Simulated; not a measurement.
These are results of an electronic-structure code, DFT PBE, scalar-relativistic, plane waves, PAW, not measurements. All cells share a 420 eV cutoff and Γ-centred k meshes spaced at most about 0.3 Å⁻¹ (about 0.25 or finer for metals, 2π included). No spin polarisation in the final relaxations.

These are static total energies at zero pressure.

Compare these two cells of Ga4AsN3, each relaxed at this level.

A.

```
Ga As N
1.0
     4.85964    0.00000    0.00000
     0.00000    4.85964    0.00000
     0.00000    0.00000    4.85964
Ga As N
4 1 3
Direct
  0.22706 0.77294 0.22706
  0.22706 0.22706 0.77294
  0.77294 0.77294 0.77294
  0.77294 0.22706 0.22706
  0.50000 0.50000 0.50000
  0.50000 0.00000 0.00000
  0.00000 0.00000 0.50000
  0.00000 0.50000 0.00000
```

B.

```
Ga As N
1.0
     3.42402    0.00000    0.00000
     0.00000    3.42402    0.00000
     0.00000    0.00000    9.70572
Ga As N
4 1 3
Direct
  0.50000 0.00000 0.89093
  0.00000 0.50000 0.10907
  0.50000 0.00000 0.32989
  0.00000 0.50000 0.67011
  0.00000 0.00000 0.50000
  0.00000 0.00000 0.00000
  0.50000 0.50000 0.21862
  0.50000 0.50000 0.78138
```

Problem. Which is lower in energy, and by how much?

Solution. B is lower, by 63 meV/atom. A has As and N ordered on zinc blende sites, space group P-43m (No. 215), 14.3 Å³/atom and no gap on its mesh; B has As and N ordered on zinc blende sites, space group P-4m2 (No. 115), 14.2 Å³/atom and no gap. Counting As or N atoms around Ga (for each partner element, those within 1.25 times its shortest distance or 1.15 times the sum of covalent radii, where it is the nearest in units of that sum or under 1.3), A and B both have Ga 4. Both come from invented guesses.

The zero gap of P-43m, P-4m2 may come from the functional, which often closes small gaps. Cells relaxed within their symmetry can be saddle points.

Run times: of two of the runs behind this (PBE cell relaxation; inputs of 8 atoms), the shorter needed 95 s of wall time and the longer 4.9 min, on one thread of Arm Neoverse V1. Launch command: `dft run input.yaml --threads 1 --pin off --max-ram 2560MiB --backend cpu --events-out ev --progress --plain --runs-dir out`. The hosts were shared, and the program was a development build.
